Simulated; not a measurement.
Sr3Ti2O7 — ⁸⁷Sr nuclear quadrupole resonance

Cell: a structure deposited in the COD, ions relaxed with PBE at fixed cell.

Space group I4/mmm (No. 139); a = 3.8990, c = 20.4000 Å.

```
site  Wyckoff  site symmetry       x       y       z
 Sr1       2b          4/mmm  0.0000  0.0000  0.5000
 Sr2       4e            4mm  0.0000  0.0000  0.3153
  Ti       4e            4mm  0.0000  0.0000  0.0978
  O6       2a          4/mmm  0.0000  0.0000  0.0000
  O7       4e            4mm  0.0000  0.0000  0.1942
  O9       8g           2mm.  0.0000  0.5000  0.0963
```

One atom of each set is listed; the run and its k-mesh use a cell of 12 atoms with edges of 10.57, 10.57, 10.57 Å.

Level of theory: DFT, r2SCAN, plane waves and PAW, scalar-relativistic, 500 eV cutoff, Γ-centred 11×11×11 k-points, Fermi–Dirac smearing 0.02 eV.

⁸⁷Sr: I = 9/2, Q = 305.0 mb (year-2017 value). Static lattice, zero field.

Sites with a gradient: Sr1 (1 atom; 12 O at 2.76–2.77 Å); Sr2 (2 atoms; 9 O at 2.47–2.76 Å).

Problem. The simulated spectrum has lines at 0.422, 0.844, 1.27, 1.47, 1.69, 2.93, 4.40, 5.87 MHz. Sort them into the sets that belong together, and say which site each set most likely comes from.

Solution. For I = 9/2 and η = 0 the lines are |C_Q|/24 times 1, 2, 3 and 4; η shifts the lowest up most. Sr1: 0.422, 0.844, 1.27, 1.69 MHz (|C_Q| = 10.1 MHz, η = 0.00). Sr2: 1.47, 2.93, 4.40, 5.87 MHz (|C_Q| = 35.2 MHz, η = 0.00).

The sites follow from the calculation. An axis of threefold or higher order runs through Sr1 and Sr2, so V_zz lies along it and η is zero. Like point charges on the first shell alone (each adding as 1/d³) would give the same order.

Without spin–orbit coupling (the program notes it for Sr) the gradients can shift by some per cent, and by up to a factor of two, as the program warns.

Timing: the run behind this (12 atoms in its input) needed 81 s of wall time on 4 threads of Arm Neoverse V1, with a peak memory of 1.7 GiB. The command was `dft run input.yaml --threads 4 --pin off --max-ram 8192MiB --backend cpu --events-out ev --progress --plain --runs-dir out`. The host was shared with other jobs. The program was a development build.
